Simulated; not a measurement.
```
Tl Cl
1.0
     3.80000    0.00000    0.00000
     0.00000    3.80000    0.00000
     0.00000    0.00000    3.80000
Tl Cl
1 1
Direct
  0.00000 0.00000 0.00000
  0.50000 0.50000 0.50000
```

- orbitals: PBE
- datasets: hard PAW set made for 700 eV
- k mesh: 4×4×4
- empty bands: 353
- response cutoff: 200 eV
- wave cutoff: 700 eV
- frequencies: plasmon pole, fitted at the program's default frequency
- q → 0 term: analytic weight of Carrier, Rohra and Görling
- band sums: cut at the band count
- spin-orbit coupling: off

Program: an electronic-structure code. The Kohn-Sham gap (direct at k = (0, 0, -0.5)) is 2.01 eV and the electronic dielectric constant on this mesh 5.8.

Task: Estimate the linearised G0W0 gap between these edges.

Result: 3.15 eV, a change of +1.14 eV. The valence edge moves by -0.98 eV (Z = 0.80) and the conduction edge by +0.16 eV (Z = 0.83).

The cell is a model at fixed atoms and needn't be the relaxed known crystal. Points k are given in fractions of the reciprocal vectors. The mesh is coarse, so these are values at the stated settings, not converged ones. Band sums or response are cut, so the gap isn't at its basis limit. Filled d shells converge slowest, and with PAW files the limit can differ from the all-electron one by tenths of an eV. The gap is read on the mesh, and the crystal's band edges can lie off it. Meshes this coarse can overestimate the dielectric constant by a tenth and more.
